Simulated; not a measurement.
Cs2CdSb, settings compared

Launch command:

```bash
dft run input.yaml --threads 1 --pin off --max-ram 2560MiB --backend cpu --events-out ev --progress --plain --runs-dir out
```

The input file (plane waves):

```yaml
crystal:
  lattice:
    - [5.548607, 4.405934, 0.0]
    - [5.548607, -4.405934, 0.0]
    - [0.0, 0.0, -6.675336]
  atoms:
    - { symbol: Cs, position: [0.6822, 0.9744, 0.76] }
    - { symbol: Cs, position: [0.3178, 0.0256, 0.26] }
    - { symbol: Cs, position: [0.9744, 0.6822, 0.24] }
    - { symbol: Cs, position: [0.0256, 0.3178, 0.74] }
    - { symbol: Cd, position: [0.5023, 0.5023, 0.0] }
    - { symbol: Cd, position: [0.4977, 0.4977, 0.5] }
    - { symbol: Sb, position: [0.237, 0.763, 0.75] }
    - { symbol: Sb, position: [0.763, 0.237, 0.25] }
  symmetry: { tolerance: 0.0003 }
kpoints:
  mp_grid: { grid: [3, 3, 3], shift: [0, 0, 0] }
magnetization:
  spin_polarized: false
scf:
  occupations: { method: fermi_dirac }
hamiltonian:
  pseudopotentials: { kind: paw }
  xc: r2scan
basis:
  ecutwfc: 500
output:
  forces: true
  stress: true
  eigenvalues: true
relax:
  max_steps: 40
  cell: {}
```

Origin of the cell: a known structure type with other elements, at an estimated volume, so it need not be a known compound.

The smearing width isn't typed, so it takes its default of 0.1 eV.

Output of this run (shortened):

```
Pseudopotentials: kind: paw
Pseudopotential: Cs, paw, valence charge 9, recommended cutoff 500 eV (meta_gga), Cs.paw
Pseudopotential: Cd, paw, valence charge 20, recommended cutoff 500 eV (meta_gga), Cd.paw
Pseudopotential: Sb, paw, valence charge 15, recommended cutoff 500 eV (meta_gga), Sb.paw
Functional definition: r2SCAN
  exchange = r2scan_x(k0 = k0, k1 = k1, a1 = a1)
  correlation = r2scan_c
Crystal: 8 atoms, lattice volume = 326.381 Å³
Basis set: ecut = 500 eV, 8281 PW (Γ), exchange–correlation on 216×216×200 points (64 copies of the dense FFT grid, shifted against one another)
Bands: 64, of which v1, the nominal top of the filled ones, is band 53 counted from 1 (52 counted from 0)
Symmetry: 4 space group operations
[… 11 lines left out …]
Initial density: superposition of atomic densities (neutral atoms: chi_scale 0, normalization atom), corrected by the library's trained network
Functional: x = r2scan, c = r2scan; τ floored in thin density (d = 2e-4 eV/Å³)
SCF iter   1: F=—  HF=-52281.142865 eV  Δρ=4.69e-3  dr2=1.02e-1  dr2_τ=1.56e-2
SCF iter   2: F=—  HF=-52281.201854 eV  Δρ=2.97e-3  dr2=5.39e-2  dr2_τ=9.72e-4  defer=1
SCF iter   3: F=—  HF=-52281.198065 eV  Δρ=7.63e-4  dr2=8.07e-3  dr2_τ=7.78e-5  defer=1
SCF iter   4: F=—  HF=-52281.198104 eV  Δρ=3.75e-4  dr2=9.48e-4  dr2_τ=1.31e-5  defer=1
SCF iter   5: F=—  HF=-52281.198092 eV  Δρ=1.49e-4  dr2=1.26e-4  dr2_τ=2.22e-6  defer=1
SCF iter   6: F=—  HF=-52281.198082 eV  Δρ=5.95e-5  dr2=1.88e-5  dr2_τ=4.45e-7  defer=1
SCF iter   7: F=—  HF=-52281.198101 eV  Δρ=2.31e-5  dr2=2.54e-6  dr2_τ=5.19e-8  defer=1
SCF iter   8: F=—  HF=-52281.198101 eV  Δρ=8.86e-6  dr2=4.73e-7  dr2_τ=8.58e-9  defer=1
SCF iter   9: F=-52281.198101 eV  HF=-52281.198101 eV  Δρ=2.11e-6  dr2=2.93e-8  dr2_τ=4.52e-10
relax step   1: F+E_penalty+E_count = -52281.198101 eV  Δ(F+E_penalty+E_count) = +0.000e0 eV  max|allowed force component| = 9.607e-2 eV/Å  Δτ_max = 0.0000 Å  P = +1.193 GPa  Ω = 326.381 Å³ […]
relax step   2: F+E_penalty+E_count = -52281.368927 eV  Δ(F+E_penalty+E_count) = -1.708e-1 eV  max|allowed force component| = 4.902e-2 eV/Å  Δτ_max = 0.0411 Å  P = +0.451 GPa  Ω = 338.074 Å³ […]
relax step   3: F+E_penalty+E_count = -52281.433811 eV  Δ(F+E_penalty+E_count) = -6.488e-2 eV  max|allowed force component| = 9.479e-3 eV/Å  Δτ_max = 0.0471 Å  P = +0.075 GPa  Ω = 345.941 Å³ […]
relax step   4: F+E_penalty+E_count = -52281.436763 eV  Δ(F+E_penalty+E_count) = -2.952e-3 eV  max|allowed force component| = 5.347e-3 eV/Å  Δτ_max = 0.0059 Å  P = +0.019 GPa  Ω = 347.474 Å³ […]
relax step   5: F+E_penalty+E_count = -52281.439893 eV  Δ(F+E_penalty+E_count) = -3.130e-3 eV  max|allowed force component| = 5.369e-3 eV/Å  Δτ_max = 0.0000 Å  P = +0.026 GPa  Ω = 347.474 Å³  stress off target by 4.67e-2 GPa […]
SCF 5 converged in 6 iterations: F = -52281.439893 eV  dr2 = 7.41e-11
basis re-selected at this cell: Δ(F+E_penalty+E_count) = -3.130e-3 eV, ΔP = +0.006 GPa vs the last step (what re-selecting the basis moved, of the pressure what is left beyond the Pulay corre […]
SCF converged after 6 iterations
Free energy (F): -52281.439893 eV
Harris-Foulkes:  -52281.439893 eV  (|F-HF|=2.91e-11)
Internal energy: -52281.261784 eV  (E = F + TS)
E sigma→0 (E₀):  -52281.350838 eV
Entropy (-TS):   -0.178109 eV (-22.264 meV/atom)
Fermi energy:    7.618048 eV
--- Per-component energies (eV) ---
  E_band       = -1732.676311
  E_kinetic    = 1994.321952
  E_local      = -15493.252582  (includes V_loc(G=0)·N_el)
  E_nonlocal   = 909.797481
  E_hartree    = 7122.283609
  E_xc         = -1242.179769
  E_vxc        = -1250.088236  (∫ρ·V_xc dr)
  E_paw        = -37788.009843  (= ΣΔE_a)
  E_vpaw       = -2213.939233  (= ΣTr[D̂ρ^β])
  E_aug_tail   = 0.000010  (compensation charges beyond the density's cutoff)
  E_vtau       = 75.916642  (kinetic-family band-sum trace: ∫τ·v_τ [+ j·A + Jᵃ·Aᵃ] dr)
  E_ewald      = -7784.304692
  E_core_change = 0.082049  (= ΣΔE_core)
  E_smearing   = -0.178109  (= −TS)
  Σ components = -52281.439893   (vs F -52281.439893, Δ=0.00e0)
--- Forces (eV/Å), atoms counted from 1 ---
  atom   1  Cs    -0.000260    -0.003991    -0.002290
  atom   2  Cs     0.000260     0.003991    -0.002290
  atom   3  Cs    -0.000260     0.003991     0.002290
  atom   4  Cs     0.000260    -0.003991     0.002290
  atom   5  Cd    -0.005369     0.000000     0.000000
  atom   6  Cd     0.005369     0.000000     0.000000
  atom   7  Sb     0.000000    -0.003699    -0.000000
  atom   8  Sb     0.000000     0.003699     0.000000
  max |Σ_I F_I| component: 8.67e-19 eV/Å
--- Stress (GPa, compression-positive) ---
        0.033084       0.000000       0.000000
        0.000000       0.046683       0.000000
        0.000000       0.000000      -0.002120
  P = ⅓ Tr σ = 0.0259 GPa (0.259 kbar)
--- Relaxed structure (4 steps of the walk, 4 accepted, 1 SCFs on fresh bases) ---
  F+E_penalty+E_count = -52281.439893 eV   max|allowed force component| = 5.369e-3 eV/Å   (the final SCF, on the basis selected at the relaxed cell)
  cell:  # Å, volume = 347.4738 Å³
    - [5.898348, 4.599033, 0.0]
    - [5.898348, -4.599033, 0.0]
    - [0.0, 0.0, -6.404647]
  atoms:
    - { symbol: Cs, position: [0.687900, 0.968952, 0.749740] }
    - { symbol: Cs, position: [0.312100, 0.031048, 0.249740] }
    - { symbol: Cs, position: [0.968952, 0.687900, 0.250260] }
    - { symbol: Cs, position: [0.031048, 0.312100, 0.750260] }
    - { symbol: Cd, position: [0.500655, 0.500655, 1.949e-19] }
    - { symbol: Cd, position: [0.499345, 0.499345, 0.5] }
    - { symbol: Sb, position: [0.243579, 0.756421, 0.75] }
    - { symbol: Sb, position: [0.756421, 0.243579, 0.25] }
```

The same input was run again with these changes:

1. `magnetization` { spin_polarized: false } → { spin_polarized: true } (starts: small); `hamiltonian.xc` r2scan → lda; typed moments: Cs1 0.2, Cs2 0.2, Cs3 0.2, Cs4 0.2, Cd5 0.2, Cd6 0.2, Sb7 0.2, Sb8 0.2
2. `basis.xc_grid` default → 1; `scf.algorithm` default → direct_min
3. `scf.occupations.method` fermi_dirac → gaussian; `scf.occupations.width` default → 0.001
4. `relax.max_steps` 40 → 1; `scf.max_iter` default → 80

| run | end | SCF iterations | volume (Å³/atom) | max force component (eV/Å) | moment (μB) | ΔE(σ→0) (meV/atom) |
| --- | --- | --- | --- | --- | --- | --- |
| base | converged | 39 | 43.43 | 0.005 | – | 0 |
| 1 | converged | 61 | 38.35 | 0.001 | 0.00 | – |
| 2 | converged | 32 | 43.43 | 0.005 | – | -0.07 |
| 3 | converged | 110 | 43.44 | 0.008 | – | -0.51 |
| 4 | relaxation steps ran out | 13 | – | – | – | – |

Energies are compared only where functional, datasets, charge and starting cell are the same.

Caveats of the base run: no spin-orbit coupling, though heavy elements are present; the k mesh is coarse if the cell is a metal; the relaxation held the start's symmetry, so the end may be a saddle point.

Run 1: a starting moment was lost.

Time of the base run: 2.3 min on 1 thread of Intel(R) Xeon(R) 6975P-C (Granite Rapids), with other jobs on the host, peak memory 1.4 GiB, from the program's own first density.
